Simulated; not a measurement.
# Localised basis functions on twisted Janus MoSSe bilayer, 38.21° (42 atoms)

Wanted: errors and times of a linear-scaling basis for twisted Janus MoSSe bilayer, 38.21° (42 atoms). A setting counts as converged where the r.m.s. difference of forces stays under 1 % of the r.m.s. force.

Program: an electronic-structure code. Level of theory: Kohn-Sham DFT, PBE+D4, PAW (set soft_2, large core), plane waves. Results are calculated unless marked as measured.

This is a report of a sequence of runs, with most program output left out.

### 1. The starting structure

The cell holds 42 atoms: 14 Mo, 14 S and 14 Se. Cell: a = 8.519 Å, b = 8.519 Å, c = 23.690 Å, α = 90.0°, β = 90.0°, γ = 120.0°. It derives from MoSeS (Janus MoSSe). Janus MoSSe (a = 3.22 Å) under Janus MoSSe (a = 3.22 Å), bilayer, commensurate cell of 7 unit cells a layer, twist 38.21 deg; facing planes 3.23 Å apart; 14 Å of vacuum; layers as built, displaced by a Gaussian of 0.01 Å. Regions: layer 1, 21 atoms (7 Mo, 7 S and 7 Se); layer 2, 21 atoms (7 Mo, 7 S and 7 Se). Vacuum lies along c.

Limits known from the start: Beside vacuum, support functions can miss their usual error bounds without a warning.

### 2. Plane-wave single point

The first run uses the default basis; a harder plane-wave run follows as the reference for the support functions.

input.yaml reads:

```yaml
crystal:
  lattice:
    - [8.5193, 0.0, 0.0]
    - [-4.25965, 7.37793, 0.0]
    - [0.0, 0.0, 23.69]
  atoms:
    - { symbol: Mo, position: [0.18883, 0.23757, 0.36694] }
    - { symbol: S, position: [0.23622, 0.0458, 0.43194] }
    - { symbol: Se, position: [0.2383, 0.04949, 0.29615] }
    - { symbol: Mo, position: [0.33419, 0.66796, 0.36736] }
    - { symbol: S, position: [0.38318, 0.47858, 0.43138] }
    - { symbol: Se, position: [0.38026, 0.47647, 0.29591] }
    - { symbol: Mo, position: [0.4772, 0.09571, 0.36736] }
    - { symbol: S, position: [0.52383, 0.90711, 0.43156] }
[... 30 atom lines left out ...]
    - { symbol: Se, position: [0.8086, 0.04613, 0.5687] }
    - { symbol: Mo, position: [0.90326, 0.52535, 0.64017] }
    - { symbol: S, position: [0.95352, 0.76474, 0.70452] }
    - { symbol: Se, position: [0.95267, 0.76207, 0.56727] }
kpoints:
  mp_grid: { grid: [3, 3, 1] }
hamiltonian:
  xc: pbe
  dispersion: d4
  pseudopotentials: { kind: paw, core: large }
scf:
  occupations: { method: fixed }
output:
  forces: true
  populations: true
  dos:
    method: { smearing: { sigma: 0.1 } }
    de: 0.1
    projected:
      site_lists:
        Mo: [Mo]
        S: [S]
        Se: [Se]
        layer_1: [0, 1, 2, 3, 4, 5, 6, 7, 8, 9, 10, 11, 12, 13, 14, 15, 16, 17, 18, 19, 20]
        layer_2: [21, 22, 23, 24, 25, 26, 27, 28, 29, 30, 31, 32, 33, 34, 35, 36, 37, 38, 39, 40, 41]
  eigenvalues: true
  write_density: true
  write_potential: true
  volumetric_format: npy
  elf: true
```

Command:

```console
> dft run input.yaml --threads 4 --pin off --max-ram 8192MiB --backend cpu --events-out ev --progress --plain --runs-dir out
```

It took 2.3 min on 4 threads of Arm Neoverse V2, shared host; peak memory 5.7 GiB.

The program notes that potentials were chosen by core size and the exchange-correlation potential is rough where the density is thin.

Numbers from this run:

```
free energy                                      : -118156.7562 eV
free energy per atom                             : -2813.2561 eV/atom
SCF cycles                                       : 16
r.m.s. force component                           : 0.2058 eV/Å
longest force                                    : 0.8705 eV/Å
Fermi energy                                     : 3.249 eV
gap (highest filled to lowest empty level) : 0.9815 eV
spilling of the projection                       : 0.007521
```

The r.m.s. force component of 0.21 eV/Å sets the scale for the differences below.

### 3. Plane waves at 750 eV (750 eV)

The grid of the support functions holds more waves than the default cutoff, so they are judged against a harder plane-wave run.

input.yaml, the sections that differ from step 2:

```yaml
output:
  forces: true
  eigenvalues: true
basis:
  ecutwfc: "750 eV"
# crystal, kpoints, hamiltonian, scf: as in step 2
```

It took 3.3 min on 4 threads; peak memory 5.7 GiB.

The program notes that it cut back its work space to fit the memory limit.

Forces differ from the reference by 0.53 meV/Å r.m.s., 0.26 % of their size, well within a tolerance of 1 %; the energy by -0.75 meV/atom.

### 4. Support functions medium

With localised support functions most steps grow linearly with size, though the diagonalisation grows faster unless the density matrix is cut; this run measures error and cost at this size. Besides, the program derives a nominal cutoff of 420 eV for this run, against the reference's 750.

This step: Kohn-Sham DFT, PBE+D4, PAW (set soft_2, large core), localised support functions (medium).

input.yaml, the sections that differ from step 3:

```yaml
scf:
  occupations: { method: fixed }
  eigensolver: { kind: { support_functions: { accuracy: medium } } }
  mixing: { beta: 0.2 }
  max_iter: 150
# crystal, kpoints, hamiltonian, output: as in step 3
# basis: removed
```

Wall time 3 min (4 threads); peak memory 3.3 GiB; 11 min of CPU time.

The program notes that the band table was not solved further than the SCF left it and it switched symmetry off.

Keys that differ from the reference: basis.ecutwfc removed, support_functions.accuracy = "medium", scf.max_iter = 150 and scf.mixing.beta = 0.2.

Forces differ from the reference by 0.94 meV/Å r.m.s., 0.46 % of their size, within a tolerance of 1 %; the energy by +0.061 meV/atom. It took 0.93 times the reference's time (shared host, so rough).

### 5. Support functions low

This step: Kohn-Sham DFT, PBE+D4, PAW (set soft_2, large core), localised support functions (low).

input.yaml, as its differences from that of step 4:

```diff
@@ -15,3 +15,3 @@
   occupations: { method: fixed }
-  eigensolver: { kind: { support_functions: { accuracy: medium } } }
+  eigensolver: { kind: { support_functions: { accuracy: low } } }
   mixing: { beta: 0.2 }
```

Run time: 2.7 min. Hardware: 4 threads; peak memory 3.2 GiB.

Keys that differ from the reference: basis.ecutwfc removed, support_functions.accuracy = "low", scf.max_iter = 150 and scf.mixing.beta = 0.2.

Forces differ from the reference by 0.99 meV/Å r.m.s., 0.48 % of their size, within a tolerance of 1 %; the energy by +0.063 meV/atom. It took 0.81 times the reference's time (shared host, so rough).

### 6. Support functions high

The cell is solved in localised support functions. Besides, the program derives a nominal cutoff of 420 eV for this run, against the reference's 750.

This step: Kohn-Sham DFT, PBE+D4, PAW (set soft_2, large core), localised support functions (high).

input.yaml, as its differences from that of step 5:

```diff
@@ -15,3 +15,3 @@
   occupations: { method: fixed }
-  eigensolver: { kind: { support_functions: { accuracy: low } } }
+  eigensolver: { kind: { support_functions: { accuracy: high } } }
   mixing: { beta: 0.2 }
```

Wall time 7.7 min (4 threads); peak memory 4.9 GiB.

Keys that differ from the reference: basis.ecutwfc removed, support_functions.accuracy = "high", scf.max_iter = 150 and scf.mixing.beta = 0.2.

Forces differ from the reference by 0.13 meV/Å r.m.s., 0.063 % of their size, well within a tolerance of 1 %. It took 2.4 times the reference's time (shared host, so rough).

### 7. Support functions medium, spacing 0.411 Å

The grid spacing sets how fine a wave the support functions can hold.

This step: Kohn-Sham DFT, PBE+D4, PAW (set soft_2, large core), localised support functions (medium).

input.yaml, as its differences from that of step 6:

```diff
@@ -15,3 +15,3 @@
   occupations: { method: fixed }
-  eigensolver: { kind: { support_functions: { accuracy: high } } }
+  eigensolver: { kind: { support_functions: { accuracy: medium, spacing: 0.411 } } }
   mixing: { beta: 0.2 }
```

Run time: 61 s. Hardware: 4 threads; peak memory 1.7 GiB.

Residual by cycle:

cycle, log10 residual and a bar from the least value:
```
        1        1.9 ##############################
        3        1.1 ###########################
        4        0.8 ##########################
        6       -0.3 #####################
        7       -0.9 ###################
        9       -1.7 ################
       10       -1.9 ###############
       12       -2.6 ############
       13       -3.3 ##########
       15       -4.4 #####
       16       -4.9 ####
       18       -5.8
```

The run was cut off at its time limit.

After 18 cycles the residual stands at 1.5e-6.

The program's message: “Error: SIGTERM received: cancelled by the caller after 18 completed SCF iterations”

The session had allowed this step about 61 s.

### 8. Support functions medium, spacing 0.343 Å

input.yaml, the sections that differ from step 7:

```yaml
scf:
  occupations: { method: fixed }
  eigensolver: { kind: { support_functions: { accuracy: medium, spacing: 0.343 } } }
  mixing: { beta: 0.2 }
  max_iter: 150
# crystal, kpoints, hamiltonian, output: as in step 7
```

The job ended after 74 s (4 threads; peak memory 1.9 GiB).

The run was cut off at the time limit after its SCF loop had closed; no result of it is taken.

The program's message: “Error: SIGTERM received: cancelled by the caller ahead of the next step of the solve for levels on the grid, in the close of the self-consistent cycle: that cycle's result was reported, with what was …”

### 9. Support functions medium, spacing 0.297 Å

The grid spacing sets how fine a wave the support functions can hold. Besides, the program derives a nominal cutoff of 420 eV for this run, against the reference's 750.

input.yaml, the sections that differ from step 8:

```yaml
scf:
  occupations: { method: fixed }
  eigensolver: { kind: { support_functions: { accuracy: medium, spacing: 0.297 } } }
  mixing: { beta: 0.2 }
  max_iter: 150
# crystal, kpoints, hamiltonian, output: as in step 8
```

Elapsed: 91 s, on 4 threads; peak memory 2 GiB.

The program notes that the grid leaves an egg-box force.

Forces differ from the reference by 2.3 meV/Å r.m.s., 1.1 % of their size, over a tolerance of 1 %; the energy by -0.44 meV/atom. It took 0.47 times the reference's time (shared host, so rough). The setting is coarser than the default on purpose.

### 10. Support functions medium, spacing 0.263 Å

input.yaml, the sections that differ from step 9:

```yaml
scf:
  occupations: { method: fixed }
  eigensolver: { kind: { support_functions: { accuracy: medium, spacing: 0.263 } } }
  mixing: { beta: 0.2 }
  max_iter: 150
# crystal, kpoints, hamiltonian, output: as in step 9
```

Run time: 1.9 min. Hardware: 4 threads; peak memory 2.4 GiB.

Keys that differ from the reference: basis.ecutwfc removed, support_functions.accuracy = "medium", support_functions.spacing = 0.263, scf.max_iter = 150 and scf.mixing.beta = 0.2.

Forces differ from the reference by 1.0 meV/Å r.m.s., 0.49 % of their size, within a tolerance of 1 %; the energy by -0.22 meV/atom. It took 0.57 times the reference's time (shared host, so rough).

### 11. Support functions medium, spacing 0.206 Å

input.yaml, the sections that differ from step 10:

```yaml
scf:
  occupations: { method: fixed }
  eigensolver: { kind: { support_functions: { accuracy: medium, spacing: 0.206 } } }
  mixing: { beta: 0.2 }
  max_iter: 150
# crystal, kpoints, hamiltonian, output: as in step 10
```

Wall time 2.9 min (4 threads); peak memory 3.5 GiB.

Keys that differ from the reference: basis.ecutwfc removed, support_functions.accuracy = "medium", support_functions.spacing = 0.206, scf.max_iter = 150 and scf.mixing.beta = 0.2.

Forces differ from the reference by 0.88 meV/Å r.m.s., 0.43 % of their size, within a tolerance of 1 %. It took 0.89 times the reference's time (shared host, so rough).

### 12. Support functions medium, spacing 0.183 Å

input.yaml, the sections that differ from step 11:

```yaml
scf:
  occupations: { method: fixed }
  eigensolver: { kind: { support_functions: { accuracy: medium, spacing: 0.183 } } }
  mixing: { beta: 0.2 }
  max_iter: 150
# crystal, kpoints, hamiltonian, output: as in step 11
```

Elapsed: 3 min, on 4 threads; peak memory 3.8 GiB.

Keys that differ from the reference: basis.ecutwfc removed, support_functions.accuracy = "medium", support_functions.spacing = 0.183, scf.max_iter = 150 and scf.mixing.beta = 0.2.

Forces differ from the reference by 0.83 meV/Å r.m.s., 0.40 % of their size, within a tolerance of 1 %. It took 0.92 times the reference's time (shared host, so rough).

Runs without a result: support functions medium, spacing 0.411 Å (cut at the time limit); support functions medium, spacing 0.343 Å (cut at the time limit).

### 13. What each setting buys

Differences are against the plane-wave reference (Kohn-Sham DFT, PBE+D4, PAW (set soft_2, large core), plane waves), whose r.m.s. force component is 0.206 eV/Å. Energies are set beside the reference only for runs with its functional, potentials and electron count. Times are for 4 threads of Arm Neoverse V2, shared host. The reference's time includes the DOS, ELF and grids, which some other runs skip.

```csv
run,"Δ force, r.m.s. (meV/Å)",share of r.m.s. force (%),Δ energy (meV/atom),Δ gap (eV),cycles,time,host memory (GiB)
reference,-,-,-,-,16,2.3 min,5.7
plane waves at 750 eV (750 eV),0.526,0.256,-0.753,0,16,3.3 min,5.7
```

### 14. All settings compared

Differences are against the run with plane waves at 750 eV (Kohn-Sham DFT, PBE+D4, PAW (set soft_2, large core), plane waves), whose r.m.s. force component is 0.206 eV/Å. Energies are set beside the reference only for runs with its functional, potentials and electron count. Times are for 4 threads of Arm Neoverse V2, shared host.

```csv
run,"Δ force, r.m.s. (meV/Å)",share of r.m.s. force (%),Δ energy (meV/atom),Δ gap (eV),cycles,time,host memory (GiB)
reference,-,-,-,-,16,3.3 min,5.7
support functions medium,0.938,0.456,0.0611,-0.0013,19,3 min,3.3
support functions low,0.99,0.481,0.0633,-0.0018,17,2.7 min,3.2
support functions high,0.13,0.0631,-0.0033,-1.0e-4,27,7.7 min,4.9
"support functions medium, spacing 0.297 Å",2.25,1.10,-0.440,-5.0e-4,19,91 s,2.0
"support functions medium, spacing 0.263 Å",1.00,0.488,-0.221,-0.001,19,1.9 min,2.4
"support functions medium, spacing 0.206 Å",0.875,0.425,0.0259,-0.0013,19,2.9 min,3.5
"support functions medium, spacing 0.183 Å",0.826,0.402,0.0032,-0.0011,19,3 min,3.8
```

[end of part 1 of 2]

[Logs are printed without paths, hosts, clocks, repeated set-up lines and the standing remarks that a program may print on its own settings, such as how far it seeks lower states.]

[Hosts, paths, dates, database ids (printed as entryN), source tags and the programs' standing remarks are cut or masked in the printed files.]
